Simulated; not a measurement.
# Bi started on a B site in zincblende BN, 64 atoms, charge 0

All numbers come from an electronic-structure code (PAW, plane waves, no spin–orbit coupling) at the single k point (¼, ¼, ¼) without its symmetry partners. The atoms were relaxed with PBEsol in a fixed cell; other functionals are single points on those atoms unless said otherwise. The valence top and gap of the host come from its small cell on a dense mesh, with the band extrema sought between the mesh points, lined up by the mean potential, PBEsol gap 4.30 eV, HSE06 gap 5.80 eV.

Cell: a = 7.212 Å, b = 7.212 Å, c = 7.212 Å, α = 90.00°, β = 90.00°, γ = 90.00°.

Nearest atoms after relaxation, from the placed atom (for vacancies from the middle of the vacant sites): N at 2.02 Å, N at 2.02 Å, N at 2.02 Å, N at 2.02 Å, B at 2.61 Å, B at 2.61 Å, B at 2.61 Å, B at 2.65 Å.

Chemical potentials μ are those of reference phases of the elements at zero temperature by the same functional (the usual solids, diamond for C, grey Sn, and the molecules H2, N2, O2, F2, Cl2, Br2 and S8).

```csv
functional,E(defect) − E(host) − Σ nμ + q·E_VBM (eV),monopole (eV),alignment (eV),formation energy at E_F = VBM (eV),moment (μB),"wall time, shared host"
PBEsol,18.14,0.00,0.00,18.14,0 (no spin),46 s on 8 threads of Platinum 8259CL (relaxation)
HSE06,19.21,0.00,0.00,19.21,0 (no spin),59 s on 8 threads of Platinum 8259CL
```

HSE06 one-electron levels near the gap (the ten most localised at most), from the host's valence top:

| level (eV) | spin | filling | atoms sharing it | element of the atom with most weight |
| --- | --- | --- | --- | --- |
| 0.20 | both | 2.00 | 20.5 | spread |
| 0.21 | both | 2.00 | 20.3 | spread |
| 4.21 | both | 2.00 | 7.3 | Bi |

All elements are taken at their own reference at once; growth conditions shift these energies, within the limits that competing phases set.

One k point and a cell of this size can leave errors of several tenths of an eV in such numbers.

Hardware used for the timed run behind this: one NVIDIA GB300 GPU, with 8 threads of Arm Neoverse V2. The machine was shared, and the program was a development build.
